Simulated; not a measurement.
An input (plane waves, PAW) for rocksalt-structured LuP that has something wrong with it:

```yaml
crystal:
  lattice:
    - [0.0, 2.7599969136, 2.7599969136]
    - [2.7599969136, 0.0, 2.7599969136]
    - [2.7599969136, 2.7599969136, 0.0]
  atoms:
    - { symbol: Lu, position: [0.5, 0.5, 0.5] }
    - { symbol: P, position: [0.0, 0.0, 0.0] }
basis:
  ecutwfc: 500
  ecutrho_ratio: 4
kpoints:
  mp_grid: { grid: [10, 10, 10] }
hamiltonian:
  xc: lda+u
scf:
  occupations: { method: gaussian, width: 0.05 }
  max_iter: 60
output:
  forces: true
  stress: true
```

Launched as:
```sh
dft run input.yaml --threads 2 --pin off --max-ram 2662MiB --backend cpu --events-out ev --progress --plain --runs-dir out
```

Problem. What is wrong with it?

Solution. An unknown functional. Against the sound input: hamiltonian.xc: "r2scan" → "lda+u" (the cap on iterations is only a precaution).

What the program printed:

```
Error: YAML parse error: error: line 15 column 7: hamiltonian.xc: unknown variant `lda+u`, expected one of `lda`, `lda-pw`, `pw92`, `pbe`, `pbesol`, `rpbe`, `revpbe`, `blyp`, `pbe0`, `revpbe0`, `b3lyp`, `b3lyp5`, `hse06`, `wpbeh`, `hiss`, `lc_wpbe`, `cam_b3lyp`, `hf`, `r2scan`, `r2scanh`, `r2scan0`, `r2scan50`
  --> <input>:15:7
   |
```

The input was refused before any iteration. Run time: 0.02 s on 2 threads of Arm Neoverse V2, with other jobs on the host, peak memory 0.021 GiB. The run before the change (r²SCAN, 500 eV, 10×10×10 mesh) gave:

```tsv
run	P (GPa)	gap on the mesh (eV)	cell moment (μB)	largest force component (eV/Å)
sound	0.0	metal	–	0.000
```

The cell was built from a prototype; rock salt is the usual structure of such lanthanide and actinide compounds.
